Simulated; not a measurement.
A relaxed cell of CsH is given with its symmetry left out. The cell was found from a structure generator's guess, not taken from experiment.

Theory: DFT PBE, scalar-relativistic, plane waves, PAW. Cutoff 420 eV, Γ-centred mesh, Gaussian smearing, no spin polarisation.

```cif
data_structure
_symmetry_space_group_name_H-M 'P 1'
_symmetry_Int_Tables_number 1
_cell_length_a 6.4504
_cell_length_b 6.4504
_cell_length_c 4.9492
_cell_angle_alpha 90.000
_cell_angle_beta 90.000
_cell_angle_gamma 142.929
_cell_volume 124.13
loop_
_atom_site_label
_atom_site_type_symbol
_atom_site_fract_x
_atom_site_fract_y
_atom_site_fract_z
_atom_site_occupancy
Cs1 Cs 0.87708 0.12292 0.25000 1
Cs2 Cs 0.12292 0.87708 0.75000 1
H1 H 0.62043 0.37957 0.25000 1
H2 H 0.37957 0.62043 0.75000 1
```

The zero of energy is the elements' standard structures at the same level (H₂ as a molecule); no fitted shifts are applied.

(1) What space group does it have?

(2) How far does it lie from the elements in energy?

(3) Is it a metal?

(4) From what recipe could a structure generator have reached it?

Answers

(1) Cmcm (No. 63). Conventional cell: a = 4.101 Å, b = 12.232 Å, c = 4.949 Å. Around Cs lie 5 H at 3.14–3.21 Å and 2 H at 3.61 Å; H has 5 Cs at 3.14–3.21 Å.

(2) −0.119 eV/atom.

(3) No, the gap on the 6×6×6 mesh is 2.52 eV.

(4) One such recipe: species swapped into a database cell of NiBi (Cmcm, No. 63). Other recipes can lead to the same cell.

The last run used a 6×6×6 mesh for its 4-atom cell and Gaussian smearing of 0.02 eV. Kohn–Sham gaps at this level usually fall short of measured ones. With hydrogen, zero-point motion can shift formation energies by some tens of meV/atom. A structure relaxed within its symmetry needn't be a true minimum. Another cell of the same search, in Fm-3m, lies 42 meV/atom lower, so this cell isn't the stable form at this level.

Time and hardware: 3 of the runs behind this (PBE cell relaxation; inputs of 2 to 4 atoms) needed 3 to 45 s of wall time each, on one thread of Arm Neoverse V1. Launch command: `dft run input.yaml --threads 1 --pin off --max-ram 2560MiB --backend cpu --events-out ev --progress --plain --runs-dir out`. The hosts were shared, so the times are rough. The program was a development build.
